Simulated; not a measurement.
Below is a relaxed structure of BC. The cell was found from a structure generator's guess, not taken from experiment.

Computed with DFT PBE, scalar-relativistic, plane waves, PAW. Cutoff 420 eV, Γ-centred mesh, Gaussian smearing, no spin polarisation.

This is a two-dimensional sheet: the third axis spans vacuum and isn't periodic.

```cif
data_structure
_symmetry_space_group_name_H-M 'P 1'
_symmetry_Int_Tables_number 1
_cell_length_a 2.6817
_cell_length_b 2.6817
_cell_length_c 23.8000
_cell_angle_alpha 90.000
_cell_angle_beta 90.000
_cell_angle_gamma 120.000
_cell_volume 148.23
loop_
_atom_site_label
_atom_site_type_symbol
_atom_site_fract_x
_atom_site_fract_y
_atom_site_fract_z
_atom_site_occupancy
B1 B 0.66667 0.33333 0.29412 1
C1 C 0.00000 0.00000 0.29412 1
```

Energies over the elements count from the elements' standard structures at the same level, with no fitted energy shifts.

(1) What layer group does it have?

(2) How far does it lie from the elements in energy?

(3) Is it a metal?

Results:

(1) p-6m2 (No. 78). In-plane cell: a = 2.682 Å, b = 2.682 Å, γ = 120.0°, thickness 0.00 Å between the outermost nuclei. B at height 0.00 Å has 3 C at 1.55 Å; C at height 0.00 Å has 3 B at 1.55 Å.

(2) +0.60 eV/atom. It can't be a ground state, since the elements alone are lower.

(3) Yes, bands cross the Fermi level on the 24×24×1 mesh.

The last run used a 24×24×1 mesh for its 2-atom cell and Gaussian smearing of 0.10 eV. An odd number of electrons in the primitive cell allows no gap without spin; a larger cell or a magnetic state could open one. The reference form of C is held partly by dispersion forces, which this level lacks. Symmetry constrained the relaxation, so the result can be a saddle point.

Wall times with 2 atoms in the input, where recorded: PBE single point (3 runs), 1.6 to 5.8 s each; PBE cell relaxation (2 runs), 7.9 to 54 s each. They ran on one thread of Arm Neoverse V1. Launch command: `dft run input.yaml --threads 1 --pin off --max-ram 2048MiB --backend cpu --events-out ev --progress --plain --runs-dir out`. The times give a sense of scale, and aren't a controlled comparison. The hosts were shared, and the program was a development build.
